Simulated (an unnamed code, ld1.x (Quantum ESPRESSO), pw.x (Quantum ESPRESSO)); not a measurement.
Equation-of-state test of one PAW potential (Ir (Z = 77))

- Element: Ir
- Generator: ld1.x (Quantum ESPRESSO) 7.5
- Type: PAW
- Functional: PBEsol
- Relativity: scalar-relativistic
- Frozen core: [Kr] 4d10 4f14
- Valence charge: 17
- Reference configuration: 5s2 5p6 5d7 6s2 6p0
- Partial waves: 5s (bound): rcut 1.30, rcutus 1.70 bohr; 6s (bound): rcut 1.30, rcutus 1.70 bohr; 5p (bound): rcut 2.05, rcutus 2.20 bohr; 6p (bound, empty): rcut 2.05, rcutus 2.20 bohr; 5d (bound): rcut 1.85, rcutus 2.55 bohr; 5d channel at 0.5 Ry: rcut 1.85, rcutus 2.55 bohr
- Local potential: all-electron potential smoothed inside 2.00 bohr (lloc = -1)
- Core correction: a·sin(br)/r model core inside 1.40 bohr
- Augmentation charge: BESSEL, radius 1.10 bohr

Atomic tests: configuration tests: test run stopped at test 2 of 7 (negative rho); lowest eigenvalue of the overlap operator: -2.37 (p channel); it is negative, so in a basis up to 400 Ry S is not positive definite.

Crystal test: sc Ir in pw.x 7.5, no spin, 13³ k-points, Fermi–Dirac smearing 0.01 Ry, cutoffs 40/320 Ry. The lattice is a test structure that the element need not adopt, and mesh and smearing are coarse.

pw.x input:

```
&control
  calculation='scf', prefix='x', pseudo_dir='./', outdir='./tmp', tstress=.true., disk_io='low'
/
&system
  ibrav=0, nat=1, ntyp=1, ecutwfc=40, ecutrho=320, nbnd=17,
  occupations='smearing', smearing='fd', degauss=0.01
/
&electrons
  conv_thr=1e-09, mixing_beta=0.4, electron_maxstep=70
/
ATOMIC_SPECIES
Ir 1.0 Ir.UPF
CELL_PARAMETERS angstrom
  2.53487133 0.00000000 0.00000000
  0.00000000 2.53487133 0.00000000
  0.00000000 0.00000000 2.53487133
ATOMIC_POSITIONS crystal
Ir 0.0000 0.0000 0.0000
K_POINTS automatic
13 13 13 0 0 0
```

```bash
pw.x < Ir.scf.in > Ir.scf.out
```

Problem. How does the run end?

Solution. Failed (cdiaghg: S matrix not positive definite). The atomic test gives a lowest overlap eigenvalue of -2.37 in the p channel. The largest radius (2.55 bohr) exceeds half the bond length (2.40 bohr), so the spheres overlap, which is one possible source of error among others. The ghost test of this file was not conclusive. Its overlap operator is not positive definite. Atomic configuration tests: test run stopped at test 2 of 7 (negative rho). The logarithmic derivative shows an extra or strongly shifted pseudo pole above the reference energy (p near 1.14 Ry). The log shows:

```
Message from routine setup:
     using ibrav=0 with symmetry is DISCOURAGED, use correct ibrav instead
     lattice parameter (alat)  =       4.7902  a.u.
     unit-cell volume          =     109.9169 (a.u.)^3
     number of electrons       =        17.00
     number of Kohn-Sham states=           17
     kinetic-energy cutoff     =      40.0000  Ry
     charge density cutoff     =     320.0000  Ry
     scf convergence threshold =      1.0E-09
     Exchange-correlation= SLA  PW   PSX  PSC
     number of k points=    84  Fermi-Dirac smearing, width (Ry)=  0.0100
     iteration #  1     ecut=    40.00 Ry     beta= 0.40
     Error in routine cdiaghg (53):
     S matrix not positive definite
```
